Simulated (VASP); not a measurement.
# TePb (Fm-3m) in VASP: a series of runs

The runs below take TePb through single point, relaxation of cell and atoms, with PBEsol.

Program: VASP 6.6.1. These are calculated values, not measurements. Logs are shortened: lines on timing, memory, paths and dates and some standing lists are left out, and cuts for length are marked.

**What was measured.**

A printed reference work, monograph reports, for a bulk crystal of TePb at 4.2 K: band gap 0.19 eV (direct).

How close the calculation comes is told below.

### 1 The cell of the first run

The structure is cubic, space group Fm-3m (No. 225). The conventional cell has a = 6.454 Å, b = 6.454 Å, c = 6.454 Å, α = 90.00°, β = 90.00°, γ = 90.00°. Te (site symmetry m-3m) has 6 Pb at 3.23 Å within 4.2 Å. Within 4.2 Å of Pb (site symmetry m-3m) lie 6 Te at 3.23 Å.

### 2 Single point, PBEsol

The input, INCAR:

```
PREC = Accurate
ENCUT = 500
EDIFF = 1E-6
ISMEAR = 0
SIGMA = 0.1
LREAL = False
LASPH = True
NELM = 120
ALGO = Normal
ISIF = 2
LWAVE = False
LCHARG = False
GGA = PS
NBANDS = 17
GGA_COMPAT = False
```

The input, KPOINTS:

```
Automatic mesh
0
Gamma
  6 6 6
```

The input, POSCAR:

```
TePb
1.0
    0.0000000000      3.2270500000      3.2270500000
    3.2270500000      0.0000000000      3.2270500000
    3.2270500000      3.2270500000      0.0000000000
Te Pb
1 1
Direct
    0.5000000000      0.5000000000      0.5000000000
    0.0000000000      0.0000000000      0.0000000000
```

Potentials or basis: VASP PAW PBE potentials, release 64 (Te, Pb_d).

Run with:

```console
$ cat potpaw_PBE.64/Te/POTCAR potpaw_PBE.64/Pb_d/POTCAR > POTCAR
$ mpirun -np 1 vasp_std > vasp.out
```

OUTCAR:

```text
PREC = Accurate
   ENCUT = 500
   EDIFF = 1E-6
   ISMEAR = 0
   LREAL = False
   LASPH = True
   NELM = 120
   ISIF = 2
   GGA = PS

 ion  position               nearest neighbor table
   1  0.500  0.500  0.500-   2 3.23   2 3.23   2 3.23   2 3.23   2 3.23   2 3.23
   2  0.000  0.000  0.000-   1 3.23   1 3.23   1 3.23   1 3.23   1 3.23   1 3.23

  LATTYP: Found a face centered cubic cell.
 ALAT       =     6.4541000000

  Lattice vectors:

 A1 = (   0.0000000000,   3.2270500000,   3.2270500000)
 A2 = (   3.2270500000,   0.0000000000,   3.2270500000)
 A3 = (   3.2270500000,   3.2270500000,   0.0000000000)

Analysis of symmetry for initial positions (statically):
=====================================================================
 Subroutine PRICEL returns:
 Original cell was already a primitive cell.

 Routine SETGRP: Setting up the symmetry group for a
 face centered cubic supercell.

 Subroutine GETGRP returns: Found 48 space group operations
 (whereof 48 operations were pure point group operations)
 out of a pool of 48 trial point group operations.

The static configuration has the point symmetry O_h .

Analysis of symmetry for dynamics (positions and initial velocities):
=====================================================================
 Subroutine PRICEL returns:
 Original cell was already a primitive cell.

 Routine SETGRP: Setting up the symmetry group for a
 face centered cubic supercell.

 Subroutine GETGRP returns: Found 48 space group operations
 (whereof 48 operations were pure point group operations)
 out of a pool of 48 trial point group operations.

The dynamic configuration has the point symmetry O_h .

 Subroutine INISYM returns: Found 48 space group operations
 (whereof 48 operations are pure point group operations),
 and found     1 'primitive' translations

----------------------------------------------------------------------------------------

                                     Primitive cell

  volume of cell :      67.2120

  direct lattice vectors                    reciprocal lattice vectors
     0.000000000  3.227050000  3.227050000    -0.154940271  0.154940271  0.154940271
     3.227050000  0.000000000  3.227050000     0.154940271 -0.154940271  0.154940271
     3.227050000  3.227050000  0.000000000     0.154940271  0.154940271 -0.154940271

  length of vectors
     4.563737876  4.563737876  4.563737876     0.268364421  0.268364421  0.268364421

  position of ions in fractional coordinates (direct lattice)
     0.500000000  0.500000000  0.500000000
     0.000000000  0.000000000  0.000000000

  ion indices of the primitive-cell ions
   primitive index   ion index
                 1           1
                 2           2

----------------------------------------------------------------------------------------

 KPOINTS: Automatic mesh

Automatic generation of k-mesh.
 Grid dimensions read from file:
 generate k-points for:    6    6    6

 Generating k-lattice:

  Cartesian coordinates                     Fractional coordinates (reciprocal lattice)
    -0.025823378  0.025823378  0.025823378     0.166666667  0.000000000  0.000000000
     0.025823378 -0.025823378  0.025823378     0.000000000  0.166666667  0.000000000
     0.025823378  0.025823378 -0.025823378     0.000000000  0.000000000  0.166666667

  Length of vectors
     0.044727403  0.044727403  0.044727403

  Shift w.r.t. Gamma in fractional coordinates (k-lattice)
     0.000000000  0.000000000  0.000000000

 Subroutine IBZKPT returns following result:
 ===========================================

 Found     16 irreducible k-points:

 Following reciprocal coordinates:
            Coordinates               Weight
  0.000000  0.000000  0.000000      1.000000
  0.166667  0.000000  0.000000      8.000000
  0.333333  0.000000  0.000000      8.000000
  0.500000  0.000000  0.000000      4.000000
  0.166667  0.166667  0.000000      6.000000
  0.333333  0.166667  0.000000     24.000000
[... 8 lines left out ...]
 -0.333333  0.333333  0.166667     24.000000
 -0.333333  0.500000  0.166667     12.000000
   k-points           NKPTS =     16   k-points in BZ     NKDIM =     16   number of bands    NBANDS=     17
   number of dos      NEDOS =    301   number of ions     NIONS =      2
   total plane-waves  NPLWV =  46656
   dimension x,y,z NGX =    36 NGY =   36 NGZ =   36
   dimension x,y,z NGXF=    72 NGYF=   72 NGZF=   72
   ions per type =               1   1
   NGX,Y,Z   is equivalent  to a cutoff of  13.11, 13.11, 13.11 a.u.
   NGXF,Y,Z  is equivalent  to a cutoff of  26.23, 26.23, 26.23 a.u.
 SYSTEM =  unknown system
   PREC   = accura    normal or accurate (medium, high low for compatibility)
   ISTART =      0    job   : 0-new  1-cont  2-samecut
   ICHARG =      2    charge: 1-file 2-atom 10-const
   ISPIN  =      1    spin polarized calculation?
   LNONCOLLINEAR =      F non collinear calculations
   LSORBIT =      F    spin-orbit coupling
   LASPH  =      T    aspherical Exc in radial PAW
   ENCUT  =  500.0 eV  36.75 Ry    6.06 a.u.   8.32  8.32  8.32*2*pi/ulx,y,z
   NELM   =    120;   NELMIN=  2; NELMDL= -5     # of ELM steps
   EDIFF  = 0.1E-05   stopping-criterion for ELM
   LREAL  =      F    real-space projection
   EDIFFG = 0.1E-04   stopping-criterion for IOM
   NSW    =      0    number of steps for IOM
   IBRION =     -1    ionic relax: 0-MD 1-quasi-New 2-CG
   NFREE  =      0    steps in history (QN), initial steepest desc. (CG)
   ISIF   =      2    stress and relaxation
   ISYM   =      2    0-nonsym 1-usesym 2-fastsym
   POTIM  = 0.5000    time-step for ionic-motion
   TEBEG  =    0.0;   TEEND  =   0.0 temperature during run
   PSTRESS=    0.0 pullay stress
   NELECT =      20.0000    total number of electrons
   NUPDOWN=      -1.0000    fix difference up-down
   EMIN   =  10.00;   EMAX   =-10.00  energy-range for DOS
   EFERMI =   0.00;   METHOD = LEGACY
   ISMEAR =     0;   SIGMA  =   0.10  broadening in eV -4-tet -1-fermi 0-gaus
   EFERMI_NEDOS =   21; number of points for ismear=-14 and -15
   IALGO  =     38    algorithm
   IMIX   =      4    mixing-type and parameters
     AMIX     =   0.40;   BMIX     =  1.00
     AMIX_MAG =   1.60;   BMIX_MAG =  1.00
  volume/ion in A,a.u.               =      33.61       226.78
  Fermi-wavevector in a.u.,A,eV,Ry     =   1.092955  2.065386 16.252862  1.194552
  Thomas-Fermi vector in A             =   2.229231
   LORBIT       =      0    0 simple, 1 ext, 2 COOP (PROOUT), +10 PAW based schemes
   GGA     = PS    functional components
   LHFCALC =     F    Hartree Fock is set to
   AEXX    =    0.0000 exact exchange contribution
   IVDW    =     0    specifies the selected vdW correction
   LEPSILON=     F    determine dielectric tensor
   LRPA    =     F    only Hartree local field effects (RPA)
 non-spin polarized calculation
 Gauss-broadening in eV      SIGMA  =   0.10
  energy-cutoff  :      500.00
  volume of cell :       67.21
 maximum number of plane-waves:      1724
 NGX is ok and might be reduce to    36

 number of electron      20.0000002 magnetization

 Free energy of the ion-electron system (eV)
  ---------------------------------------------------
  ext. energy  EPLUGINS =         0.00000000
  ---------------------------------------------------
  free energy    TOTEN  =        -8.25984850 eV

  energy without entropy =       -8.25984846  energy(sigma->0) =       -8.25984848

 E-fermi :   5.8371     XC(G=0):  -9.4872

 val. band max:        5.5067835044   @ k =   0.5000   0.0000   0.0000
 cond. band min:       6.1674449122   @ k =   0.5000   0.0000   0.0000
 fundamental gap:      0.6606614078
 Fermi energy:         5.8371254327

 k-point     1 :       0.0000    0.0000    0.0000
  band No.  band energies     occupation
      1     -11.1285      2.00000
      2     -11.1285      2.00000
      3     -11.1172      2.00000
      4     -11.1172      2.00000
      5     -11.1172      2.00000
      6      -6.5570      2.00000
[... 9 lines left out ...]
     16      11.2567      0.00000
     17      12.7283      0.00000

 k-point     2 :       0.1667    0.0000    0.0000
  band No.  band energies     occupation
      1     -11.1319      2.00000
      2     -11.1319      2.00000
      3     -11.1166      2.00000
      4     -11.1133      2.00000
      5     -11.1133      2.00000
      6      -6.3187      2.00000
[... 9 lines left out ...]
     16      11.7680      0.00000
     17      14.4110      0.00000

 k-point     3 :       0.3333    0.0000    0.0000
  band No.  band energies     occupation
      1     -11.1397      2.00000
      2     -11.1397      2.00000
      3     -11.1154      2.00000
      4     -11.1041      2.00000
      5     -11.1041      2.00000
      6      -5.6670      2.00000
[... 9 lines left out ...]
     16      13.1367      0.00000
     17      16.4434      0.00000

 k-point     4 :       0.5000    0.0000    0.0000
  band No.  band energies     occupation
      1     -11.1438      2.00000
      2     -11.1438      2.00000
      3     -11.1150      2.00000
      4     -11.0993      2.00000
      5     -11.0993      2.00000
      6      -5.1063      2.00000
[... 9 lines left out ...]
     16      14.7453      0.00000
     17      14.7453      0.00000
[... 183 lines left out ...]
      1     -11.1632      2.00000
      2     -11.1303      2.00000
      3     -11.1172      2.00000
      4     -11.1014      2.00000
      5     -11.0976      2.00000
      6      -5.1918      2.00000
[... 9 lines left out ...]
     16      14.5355      0.00000
     17      15.0398      0.00000

 k-point    15 :      -0.3333    0.3333    0.1667
  band No.  band energies     occupation
      1     -11.1666      2.00000
      2     -11.1333      2.00000
      3     -11.1099      2.00000
      4     -11.1074      2.00000
      5     -11.0938      2.00000
      6      -4.8045      2.00000
[... 9 lines left out ...]
     16      15.7556      0.00000
     17      15.8992      0.00000

 k-point    16 :      -0.3333    0.5000    0.1667
  band No.  band energies     occupation
      1     -11.1803      2.00000
      2     -11.1259      2.00000
      3     -11.1188      2.00000
      4     -11.1000      2.00000
      5     -11.0902      2.00000
      6      -4.7364      2.00000
[... 9 lines left out ...]
     16      16.2321      0.00000
     17      17.0271      0.00000

------------------------ aborting loop because EDIFF is reached ----------------------------------------

  FORCE on cell =-STRESS in cart. coord.  units (eV):
  Direction    XX          YY          ZZ          XY          YZ          ZX
  --------------------------------------------------------------------------------------
  -------------------------------------------------------------------------------------
  Total       -0.1068385     -0.1068385     -0.1068385      0.0000000      0.0000000      0.0000000
  in kB       -2.5467795     -2.5467795     -2.5467795      0.0000000      0.0000000      0.0000000
  external PRESSURE =      -2.5467795 kB  Pullay stress =       0.0000000 kB

 VOLUME and BASIS-vectors are now :
 -----------------------------------------------------------------------------
  energy-cutoff  :      500.00
  volume of cell :       67.21
      direct lattice vectors                 reciprocal lattice vectors
     0.000000000  3.227050000  3.227050000    -0.154940271  0.154940271  0.154940271
     3.227050000  0.000000000  3.227050000     0.154940271 -0.154940271  0.154940271
     3.227050000  3.227050000  0.000000000     0.154940271  0.154940271 -0.154940271

 POSITION                                       TOTAL-FORCE (eV/Angst)
 -----------------------------------------------------------------------------------
      3.22705      3.22705      3.22705        -0.000000      0.000000     -0.000000
      0.00000      0.00000      0.00000         0.000000     -0.000000      0.000000
 -----------------------------------------------------------------------------------
    total drift:                               -0.000000      0.000000      0.000000

  FREE ENERGIE OF THE ION-ELECTRON SYSTEM (eV)
  ---------------------------------------------------
  free  energy   TOTEN  =        -8.2598484967 eV

  energy  without entropy=       -8.2598484586  energy(sigma->0) =       -8.25984848
```

Wall time 27 s (1 thread of Intel Xeon 8259CL, shared host); peak memory 0.2 GiB.

What came out:

| Property | Result |
| --- | --- |
| Free energy | -8.2598 eV |
| Pressure | -0.3 GPa |
| Band gap on the k mesh | 0.66 eV |

Caveat: the PAW data sets were made with another functional, which shifts forces and pressure a little; spin-orbit coupling is left out, which moves the levels of the heavy elements.

### 3 Single point, PBEsol

This run uses another cell than the first one, of 33.44 Å³/atom.

The input, INCAR:

```
SYSTEM = TePb
PREC = Accurate
ENCUT = 500
EDIFF = 1E-6
ISMEAR = 0
SIGMA = 0.02
LREAL = .False.
LASPH = .True.
NELM = 120
ALGO = Normal
ISIF = 2
LWAVE = .False.
LCHARG = .False.
GGA = PS
NBANDS = 17
GGA_COMPAT = .False.
```

The input, KPOINTS:

```
regular mesh
0
Gamma
  8 8 8
  0 0 0
```

The input, POSCAR:

```
TePb
1.0
    0.0000000000      3.2217250347      3.2217250347
    3.2217250347      0.0000000000      3.2217250347
    3.2217250347      3.2217250347      0.0000000000
Te Pb
1 1
Direct
    0.5000000000      0.5000000000      0.5000000000
    0.0000000000      0.0000000000      0.0000000000
```

Potentials or basis: VASP PAW PBE potentials, release 64 (Te, Pb_d).

Run with:

```console
$ cat potpaw_PBE.64/Te/POTCAR potpaw_PBE.64/Pb_d/POTCAR > POTCAR
$ mpirun -np 1 vasp_std > vasp.out
```

Wall time 47 s (1 thread of Intel Xeon 8259CL, shared host); peak memory 0.21 GiB.

The run converged. Its results:

```yaml
Free_energy: -8.2590 eV
Pressure: 0.0 GPa
Band_gap_on_the_k_mesh: 0.65 eV
```

Levels at points of the mesh, in eV from the valence-band top:
```tsv
k point	band 7	band 8	band 9	band 10	band 11	band 12	band 13	band 14
(0.00, 0.00, 0.00)	-5.59	-1.37	-1.37	-1.37	4.07	4.07	4.07	5.74
(0.50, 0.00, 0.00)	-8.65	-0.90	-0.90	0.00	0.65	1.22	1.22	8.30
(0.50, 0.50, 0.00)	-7.32	-4.59	-2.85	-2.85	3.17	5.49	5.49	6.73
```

Caveat: the PAW data sets were made with another functional, which shifts forces and pressure a little; spin-orbit coupling is left out, which moves the levels of the heavy elements.

### 4 Relaxation of cell and atoms, PBEsol

The input, INCAR:

```
SYSTEM = TePb
PREC = Accurate
ENCUT = 500
EDIFF = 1E-7
ISMEAR = 0
SIGMA = 0.02
LREAL = .False.
LASPH = .True.
NELM = 120
ALGO = Normal
ISIF = 3
LWAVE = .False.
LCHARG = .False.
GGA = PS
IBRION = 2
NSW = 100
EDIFFG = -0.002
GGA_COMPAT = .False.
NELMIN = 4
```

The input, KPOINTS:

```
Automatic mesh
0
Gamma
  8 8 8
  0 0 0
```

The input, POSCAR:

```
TePb
1.0
    0.0000000000      3.2270500000      3.2270500000
    3.2270500000      0.0000000000      3.2270500000
    3.2270500000      3.2270500000      0.0000000000
Te Pb
1 1
Direct
    0.5000000000      0.5000000000      0.5000000000
    0.0000000000      0.0000000000      0.0000000000
```

Run with:

```console
$ cat potpaw_PBE.64/Te/POTCAR potpaw_PBE.64/Pb_d/POTCAR > POTCAR
$ mpirun -np 1 vasp_std > vasp.out
```

It took 69 s on 1 thread of Intel Xeon 8259CL, shared host; peak memory 0.22 GiB.

Results (log left out):

| Quantity | Value |
| --- | --- |
| Free energy | -8.2591 eV |
| Relaxed volume | 33.42 Å³/atom |
| Relaxed cell | a = 4.555 Å, b = 4.555 Å, c = 4.555 Å, α = 60.00°, β = 60.00°, γ = 60.00° |
| Space group after relaxing (to 0.1 Å) | Fm-3m (No. 225) |
| Energy gained by relaxing | 0.1 meV/atom |
| Ionic steps | 3 |
| Pressure after relaxing | 0.0 GPa |
| Band gap on the k mesh | 0.65 eV |

The path:
```csv
step,energy change (eV),largest force (eV/Å),pressure (GPa),volume (Å³)
1,0.0000,0.0000,-0.24,67.21
2,-0.0003,0.0000,0.09,66.72
3,-0.0003,0.0000,0.00,66.84
```

Final structure:
```cif
data_structure
_symmetry_space_group_name_H-M 'P 1'
_symmetry_Int_Tables_number 1
_cell_length_a 4.5553
_cell_length_b 4.5553
_cell_length_c 4.5553
_cell_angle_alpha 60.000
_cell_angle_beta 60.000
_cell_angle_gamma 60.000
_cell_volume 66.84
loop_
_atom_site_label
_atom_site_type_symbol
_atom_site_fract_x
_atom_site_fract_y
_atom_site_fract_z
_atom_site_occupancy
Te1 Te 0.50000 0.50000 0.50000 1
Pb1 Pb 0.00000 0.00000 0.00000 1
```

Levels at points of the mesh, in eV from the valence-band top:
```csv
k point,band 7,band 8,band 9,band 10,band 11,band 12,band 13,band 14
"(0.00, 0.00, 0.00)",-5.59,-1.37,-1.37,-1.37,4.07,4.07,4.07,5.74
"(0.50, 0.00, 0.00)",-8.65,-0.90,-0.90,0.00,0.65,1.22,1.22,8.30
"(0.50, 0.50, 0.00)",-7.32,-4.60,-2.86,-2.86,3.17,5.49,5.49,6.74
```

Caveat: the PAW data sets were made with another functional, which shifts forces and pressure a little; spin-orbit coupling is left out, which moves the levels of the heavy elements.

### 5 Summary

```tsv
task	cell	k mesh	smearing	gap on the mesh (eV)	pressure (GPa)
single point	a = 4.564 Å, angles 60.0°, 2 atoms	6 × 6 × 6	gaussian 0.1 eV	0.66	-0.3
single point	a = 4.556 Å, angles 60.0°, 2 atoms	8 × 8 × 8	gaussian 0.02 eV	0.65	0.0
relaxation of cell and atoms	relaxed from a = 4.564 Å, angles 60.0°, 2 atoms	8 × 8 × 8	gaussian 0.02 eV	0.65	0.0
```

Alike in all rows: level PBEsol; potentials or basis VASP PAW PBE potentials, release 64 (Te, Pb_d); no spin polarisation; cutoff (eV) 500.

Caveats: the PAW data sets were made with another functional, which shifts forces and pressure a little; spin-orbit coupling is left out, which moves the levels of the heavy elements.

Absolute energies hang on the potentials; compare differences alone.

### 6 Comparison with measurements

Step 2. Against the measured gap of TePb, 0.19 eV (direct; 4.2 K; a printed reference work, monograph), the calculated 0.66 eV is off by +0.47 eV. Spin-orbit coupling on Pb, Te is left out. The value is that of PBEsol on a finite k mesh, which can miss the band edges, without temperature or zero-point motion.

Step 3. Measured gap of TePb: 0.19 eV (direct; 4.2 K; a printed reference work, monograph). This calculation gives 0.65 eV (+0.46 eV). Spin-orbit coupling on Pb, Te is left out. The value is that of PBEsol on a finite k mesh, which can miss the band edges, without temperature or zero-point motion.
